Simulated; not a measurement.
**Is this Co2Si6Ni structure a true minimum?**

It was reached by relaxing an invented guess, and it needn't be the stable form of this composition.

The calculation used DFT PBE, scalar-relativistic, plane waves, PAW. Cutoff 420 eV; k points 14×14×14 on the computed 9-atom cell (Γ-centred); Gaussian smearing, width 0.10 eV; no spin polarisation.

The cell below (9 atoms, space group I4/mmm (No. 139)) is relaxed within its symmetry.

```
Co Si Ni
1.0
    -1.89927    1.89927    8.06968
     1.89927   -1.89927    8.06968
     1.89927    1.89927   -8.06968
Co Si Ni
2 6 1
Cartesian
  0.0000 0.0000 10.7471
  0.0000 0.0000 5.3923
  0.0000 1.8993 4.0348
  1.8993 0.0000 6.6916
  1.8993 0.0000 1.3780
  0.0000 1.8993 6.6916
  0.0000 1.8993 1.3780
  1.8993 0.0000 4.0348
  0.0000 0.0000 0.0000
```

For the test it was strained at random (σ = 1.5 % a component), the atoms were moved at random (σ = 0.05 Å), and all was relaxed again on a coarse 6×6×6 mesh (in the run’s order of axes) with 0.20 eV smearing, with no symmetry imposed.

Trial moments died out on the coarse mesh, so the last step has no spin; another magnetic start might hold.

Problem. Does it come back?

Solution. It returns, within 1 meV/atom of the unmoved cell on that mesh and with the same symmetry when read at 0.1 Å. So it is stable against the distortions that fit this cell and that this random move excites. Modes that don't fit the cell aren't tested.

Wall time of the runs with 9 atoms in the input, where recorded: PBE single point (2 runs), 15 to 67 s each; PBE cell relaxation (2 runs), 5.1 to 5.3 min each. They ran on 4 threads of Intel Xeon at 2.5 GHz (Skylake/Cascade Lake). Each time covers all that its run computed. The hosts were shared, so the times are rough. The program was a development build.
